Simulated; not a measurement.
Crystal: TiTe.

```
Ti Te
1.0
     0.00000    3.05007    3.05007
     3.05007    0.00000    3.05007
     3.05007    3.05007    0.00000
Ti Te
1 1
Direct
  0.50000 0.50000 0.50000
  0.00000 0.00000 0.00000
```

The cell comes from a database or a generator and needn't be the stable form of this composition.

```yaml
Program: an electronic-structure code
Task: relaxation of cell and atoms
Functional: PBE
Potentials_or_basis: built-in PAW
Cutoff: "420 eV (not typed: the program's choice for these potentials)"
k_mesh: 6 × 6 × 6
Occupations: fermi-dirac, width 0.05 eV
Spin: spin-orbit coupling, no magnetisation
```

At the start: volume 28.37 Å³/atom.

**Question.** Where does the relaxation end?

**Answer.** It ends after 6 steps and the volume is 22.60 Å³/atom (-20.4 %); space group Fm-3m (No. 225, to 0.05 Å).

The path:
```csv
step,energy change (eV),largest force (eV/Å),volume (Å³)
1,0.0000,0.0000,56.75
2,-0.4119,0.0000,48.85
3,-0.4531,0.0000,43.25
4,-0.4746,0.0000,45.47
5,-0.4751,0.0000,45.20
6,-0.4735,0.0000,45.20
```

Final structure:
```cif
data_structure
_symmetry_space_group_name_H-M 'P 1'
_symmetry_Int_Tables_number 1
_cell_length_a 3.9983
_cell_length_b 3.9983
_cell_length_c 3.9983
_cell_angle_alpha 60.000
_cell_angle_beta 60.000
_cell_angle_gamma 60.000
_cell_volume 45.20
loop_
_atom_site_label
_atom_site_type_symbol
_atom_site_fract_x
_atom_site_fract_y
_atom_site_fract_z
_atom_site_occupancy
Ti1 Ti 0.50000 0.50000 0.50000 1
Te1 Te 0.00000 0.00000 0.00000 1
```

Caveat: the volume moved by over 15 %; the plane-wave basis is chosen anew once the cell has moved, so the energies of steps on either side of that aren't comparable.

Time and hardware: the PBE cell relaxation with spin-orbit coupling behind this (2 atoms in its input) needed 22 s of wall time on 2 threads of Arm Neoverse V2, with a peak memory of 0.53 GiB. The command was `dft run input.yaml --threads 2 --pin off --max-ram 5632MiB --backend cpu --events-out ev --progress --plain --runs-dir out`. The host was shared, so the time is rough. The program was a development build.
